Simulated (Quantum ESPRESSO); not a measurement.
Wanted: the native input for a Quantum ESPRESSO 7.5 run.

```yaml
Task: projected density of states
Functional: BLYP
Dispersion: D3(BJ)
Potentials_or_basis: GBRV 1.5 LDA
Cutoff: 612 eV
Density_cutoff: 4898 eV
k_mesh: 8 × 8 × 4
Occupations: cold, width 0.05 eV
Spin: collinear spin, ferromagnetic start
Starting_moments: "[0.0, 3.0, 0.0, 0.0] μB"
Mixing_beta: 0.3
Most_SCF_iterations: 120
SCF_threshold: 8e-10 Ry
Dos_occupations: tetrahedra_opt
```

SrCrN2:

```
Sr Cr N
1.0
     3.26388    0.00000    0.00000
     0.00000    3.26388    0.00000
     0.00000    0.00000    6.56322
Sr Cr N
1 1 2
Direct
  0.00000 0.00000 0.50000
  0.00000 0.00000 0.00000
  0.50000 0.50000 0.23563
  0.50000 0.50000 0.76437
```

The cell was built by a generator and needn't be a form met in nature.

The input as run:

pw.in

```
&CONTROL
  calculation = 'scf'
  prefix = 'pwscf'
  outdir = './tmp'
  pseudo_dir = './pseudo'
  tprnfor = .true.
  tstress = .true.
  disk_io = 'low'
/
&SYSTEM
  ibrav = 0
  nat = 4
  ntyp = 3
  ecutwfc = 45
  ecutrho = 360
  nbnd = 28
  input_dft = 'blyp'
  occupations = 'smearing'
  smearing = 'mv'
  degauss = 0.00367493
  nspin = 2
  starting_magnetization(1) = 0
  starting_magnetization(2) = 0.2143
  starting_magnetization(3) = 0
  vdw_corr = 'grimme-d3'
  dftd3_version = 4
/
&ELECTRONS
  conv_thr = 8d-10
  electron_maxstep = 120
  mixing_beta = 0.3
/
ATOMIC_SPECIES
Sr    87.6200 sr_lda_v1.uspp.F.UPF
Cr    51.9961 cr_lda_v1.5.uspp.F.UPF
N     14.0070 n_lda_v1.2.uspp.F.UPF
CELL_PARAMETERS angstrom
   3.2638773000    0.0000000000    0.0000000000
   0.0000000000    3.2638773000    0.0000000000
   0.0000000000    0.0000000000    6.5632192600
ATOMIC_POSITIONS crystal
Sr     0.0000000000    0.0000000000    0.5000000000
Cr     0.0000000000    0.0000000000    0.0000000000
N      0.5000000000    0.5000000000    0.2356329400
N      0.5000000000    0.5000000000    0.7643670600
K_POINTS automatic
8 8 4 0 0 0
```

nscf.in

```
&CONTROL
  calculation = 'nscf'
  prefix = 'pwscf'
  outdir = './tmp'
  pseudo_dir = './pseudo'
  disk_io = 'low'
/
&SYSTEM
  ibrav = 0
  nat = 4
  ntyp = 3
  ecutwfc = 45
  ecutrho = 360
  nbnd = 28
  input_dft = 'blyp'
  occupations = 'tetrahedra_opt'
  nspin = 2
  starting_magnetization(1) = 0
  starting_magnetization(2) = 0.2143
  starting_magnetization(3) = 0
  vdw_corr = 'grimme-d3'
  dftd3_version = 4
/
&ELECTRONS
  conv_thr = 1d-08
  electron_maxstep = 120
  mixing_beta = 0.3
/
ATOMIC_SPECIES
Sr    87.6200 sr_lda_v1.uspp.F.UPF
Cr    51.9961 cr_lda_v1.5.uspp.F.UPF
N     14.0070 n_lda_v1.2.uspp.F.UPF
CELL_PARAMETERS angstrom
   3.2638773000    0.0000000000    0.0000000000
   0.0000000000    3.2638773000    0.0000000000
   0.0000000000    0.0000000000    6.5632192600
ATOMIC_POSITIONS crystal
Sr     0.0000000000    0.0000000000    0.5000000000
Cr     0.0000000000    0.0000000000    0.0000000000
N      0.5000000000    0.5000000000    0.2356329400
N      0.5000000000    0.5000000000    0.7643670600
K_POINTS automatic
12 12 6 0 0 0
```

projwfc.in

```
&PROJWFC
  prefix = 'pwscf'
  outdir = './tmp'
  filpdos = 'p'
  Emin = -7
  Emax = 18
  DeltaE = 0.05
/
```

Potentials or basis: GBRV 1.5 LDA.

The run is started by

```sh
$ OMP_NUM_THREADS=1 pw.x -in pw.in > pw.out
$ OMP_NUM_THREADS=1 pw.x -in nscf.in > nscf.out
$ OMP_NUM_THREADS=1 projwfc.x -in projwfc.in > projwfc.out
```

Results of the run:

```yaml
Pressure: -20.3 GPa
Largest_force: 0.652 eV/Å
Band_gap_on_the_k_mesh: none (metal or under the smearing width)
Net_moment: 2.00 μB per cell
Absolute_moment: 6.13 μB per cell
Site_moments: Sr +0.00; Cr +3.69; N -0.99 μB
Valence_electrons_inside_the_program's_atomic_spheres: Sr 7.81; Cr 12.23; N 5.26
Loewdin_charges: Sr -0.10; Cr +1.34; N -0.56 e
```

Caveat: the potentials were made for another functional, which shifts forces and pressure; so large a pressure means that the cell lies far from this level's equilibrium, or that cutoff or potentials fall short; a cell with one magnetic atom can't hold antiferromagnetic order, which such compounds often take; pairwise dispersion overbinds metals, which lowers pressure and volume.

Wall time 2 min on 1 thread of AMD EPYC 9R45 96-Core Processor (Zen 5), with other jobs on the host, peak memory 0.36 GiB.
